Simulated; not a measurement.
Levels of theory for MgSnO₃ (ilmenite)

All numbers come from an electronic-structure code. No magnetic order and no zero-point or thermal motion; the cell was built from a prototype and may be hypothetical.

The cell is MgSnO₃ in the ilmenite structure; cell and atoms were relaxed with r2SCAN. It is trigonal, R-3 (No. 148); a = 5.265 Å, c = 14.105 Å in the conventional setting, 11.29 Å³ an atom. Around Mg lie 6 O at 2.06–2.19 Å; around Sn lie 6 O at 2.03–2.13 Å; around O lie 2 Sn at 2.03–2.13 Å and 2 Mg at 2.06–2.19 Å.

Relaxed lattice by functional, symmetry kept:
```
functional  k mesh  a (Å)   c (Å)  volume (Å³/atom)
       PBE   6×6×6  5.329  14.284             11.71
    r2SCAN   6×6×6  5.265  14.105             11.29
```

On this one geometry the levels give:

| level | k mesh | gap (eV) | kind | edges | least direct gap (eV) |
| --- | --- | --- | --- | --- | --- |
| PBE+SOC | 6×6×6 | 2.91 | indirect | (-0.036, 0.135, -0.219) → Γ | 3.10 |
| r2SCAN | 6×6×6 | 3.53 | indirect | (-0.036, 0.135, -0.219) → Γ | 3.74 |
| HSE06 | 4×4×4 | 4.51 | indirect | (-0.036, 0.135, -0.219) → Γ | 4.73 |
| PBE0 | 4×4×4 | 5.23 | indirect | (-0.036, 0.135, -0.219) → Γ | 5.45 |

Wave cutoffs: 420 eV, 500 eV (r2SCAN).
Points off the special ones are mesh points or PBE's searched band edges, reused at the other levels. PBE's own run along the path (2.91 eV) came before the search for the edges and missed one, so it isn't listed.

With HSE06 the valence top lies at k = (-0.036, 0.135, -0.219) and the conduction bottom at Γ, 4.51 eV higher; the smallest vertical gap, at Γ, is 4.73 eV.

All these functionals give a gap of the same kind, indirect.

r2SCAN (ground state on 6×6×6): The electronic dielectric tensor ε∞ is 3.68 along x and y, 3.35 along z. Born charges, averaged over directions: Mg +2.22, Sn +3.79, O -2.00 e. The program notes that the ground state's band table doesn't vouch for all the bands that the response reads.

Only the levels marked +SOC include spin-orbit coupling.

Coordinates of k points refer to the reciprocal vectors of the primitive cell of the runs.

The meshes of the hybrids are coarse, so their gaps aren't converged to the digits shown.

Timing: 8 timed runs behind this (inputs of 10 atoms) took 8 s to 2.3 min of wall time each (median 47 s), on 2 threads of AMD EPYC 7R13 (Zen 3), plus one NVIDIA H100 GPU for 4 of the runs. Of these: PBE band structure, 8 s on 2 threads; r2SCAN single point, 11 s on 2 threads; PBE relaxation, 44 s on 2 threads; r2SCAN relaxation, 50 s on 2 threads; HSE06 single point, 74 s on one NVIDIA H100 GPU, with 2 threads; PBE0 single point, 83 s on one NVIDIA H100 GPU, with 2 threads. Each time covers all that its run computed. The hosts were shared with other jobs. The program was a development build.
